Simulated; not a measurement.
All numbers below come from DFT PBE, scalar-relativistic, plane waves, PAW. Settings: cutoff 420 eV, Γ-centred meshes spaced at most about 0.3 Å⁻¹, and about 0.25 Å⁻¹ or finer for metals (2π included), Gaussian smearing. No spin polarisation.

Temperature and zero-point effects are left out.

**Question.** Order these relaxed structures of TiGe₈Mo₃ by energy, lowest first, with the energy over the lowest of them.
A.

```xyz
12
Lattice="4.7316 -4.7280 0.0000 4.7316 4.7280 0.0000 -2.3640 0.0000 4.1758" Properties=species:S:1:pos:R:3 pbc="T T T"
Ti    0.0000    0.0000    0.0000
Ge    4.7311   -2.3545    1.3466
Ge    2.3776    0.0000    1.3496
Ge    4.7311    2.3545    1.3466
Ge    7.0839    0.0000    1.3621
Ge    2.3680   -2.3545    2.8292
Ge    0.0153    0.0000    2.8137
Ge    2.3680    2.3545    2.8292
Ge    4.7215    0.0000    2.8262
Mo    2.3658   -2.3640    0.0000
Mo    2.3658    2.3640    0.0000
Mo    4.7316    0.0000    0.0000
```

B.

```xyz
12
Lattice="4.3600 -4.4042 0.0000 4.3600 4.4042 0.0000 0.0000 0.0000 4.9038" Properties=species:S:1:pos:R:3 pbc="T T T"
Ti    0.0000    0.0000    2.4519
Ge    7.3205    0.0000    0.0000
Ge    2.9563    0.0000    2.4519
Ge    3.6043   -2.2061    1.2196
Ge    3.6043    2.2061    3.6842
Ge    5.1157    2.2061    1.2196
Ge    5.1157   -2.2061    3.6842
Ge    1.3995    0.0000    0.0000
Ge    5.7637    0.0000    2.4519
Mo    4.3600    0.0000    0.0000
Mo    2.1800    2.2021    1.3102
Mo    2.1800   -2.2021    3.5937
```

**Answer.** A (0 meV/atom), B (46 meV/atom). Forms: A C2/m; B C222. Counting Ge atoms around Mo and Ti (those within 1.25 times the shortest such distance or 1.15 times the sum of covalent radii, 1.27 where that leaves under three): A has Ti 10, Mo 10; B has Ti 10, Mo 10. B holds Ge–Ge chains (shortest 2.59 Å); in A the shortest Ge–Ge distance is 2.69 Å, near bonding range too. Both come from invented guesses. Shaken at random and relaxed again, A came back. Shaken at random and relaxed again, B came back.

Cells without such a test can be saddle points. Some candidate types were left out of the draw beforehand, so a known form may be missing.
